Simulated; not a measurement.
Computed with DFT PBE, scalar-relativistic, plane waves, PAW. All cells share a 420 eV cutoff and Γ-centred k meshes spaced about 0.3 Å⁻¹ or finer (0.25 for metals, 2π included). No spin polarisation in the final relaxations.

These are static total energies at zero pressure. All come from trial cells, and lower structures may exist.

Problem. Order these relaxed structures of Si2WC3 by energy, lowest first, with the energy over the lowest of them.
1.

```xyz
6
Lattice="-1.5270 4.8158 2.3209 1.5270 -4.8158 2.3209 1.5270 4.8158 -2.3209" Properties=species:S:1:pos:R:3 pbc="T T T"
Si    0.0000    3.2074    0.0180
Si    0.0000    6.4243    0.0180
W     0.0000    0.0000    4.5172
C     0.0000    1.7389    3.4379
C     1.5270    3.0769    1.1169
C     1.5270    0.0000    1.3363
```

2.

```xyz
12
Lattice="4.9150 -2.8305 0.0000 4.9150 2.8305 0.0000 0.0000 0.0000 4.8257" Properties=species:S:1:pos:R:3 pbc="T T T"
Si    3.2447    0.8799    0.0652
Si    6.5854   -0.8799    2.4780
Si    6.5854    0.8799    0.0652
Si    3.2447   -0.8799    2.4780
W     4.9150    1.9692    2.1417
W     4.9150   -1.9692    4.5545
C     3.1399    0.9168    1.9221
C     6.6901    0.9168    1.9221
C     4.9150   -1.6240    1.9379
C     3.1399   -0.9168    4.3349
C     6.6901   -0.9168    4.3349
C     4.9150    1.6240    4.3507
```

3.

```xyz
6
Lattice="3.0139 0.0000 0.0000 -1.5069 2.6101 0.0000 0.0000 0.0000 8.0890" Properties=species:S:1:pos:R:3 pbc="T T T"
Si    0.0000    0.0000    7.2637
Si    0.0000    1.7401    4.7170
W     0.0000    0.0000    1.6425
C     0.0000    1.7401    0.0252
C     0.0000    0.0000    5.4246
C     0.0000    1.7401    2.8886
```

Solution. 3 (0 meV/atom), 2 (167 meV/atom), 1 (179 meV/atom). Forms: 3 P3m1; 2 Si and W ordered on wurtzite sites, Cmc2_1; 1 Si and W ordered on zinc blende sites, Imm2. Counting C atoms around Si and W (those within 1.25 times the shortest such distance or 1.15 times the sum of covalent radii, 1.27 where that leaves under three; a plus sign parts nearer from farther groups): cell 3 has Si 4, W 3+3; cell 2 has Si 4, W 4+1; cell 1 has Si 4, W 4. Even the lowest lies +0.14 eV/atom against the elements.

The k mesh leaves some 4 meV/atom of noise in the energy of each metallic cell. These runs have no spin–orbit coupling, which can matter for W. With atoms moved at random, P3m1 came back. Without a clear test, and held by symmetry: Cmc2_1 and Imm2.

Some candidate types were left out of the draw beforehand, so a known form may be missing.

Timing: 6 of the runs behind this (PBE cell relaxation; inputs of 6 to 12 atoms) took 9.4 s to 2.4 min of wall time each (median 33 s), on one thread of Intel Xeon 6975P-C (Granite Rapids). Launch command: `dft run input.yaml --threads 1 --pin off --max-ram 2560MiB --backend cpu --events-out ev --progress --plain --runs-dir out`. The hosts were shared, and the program was a development build.
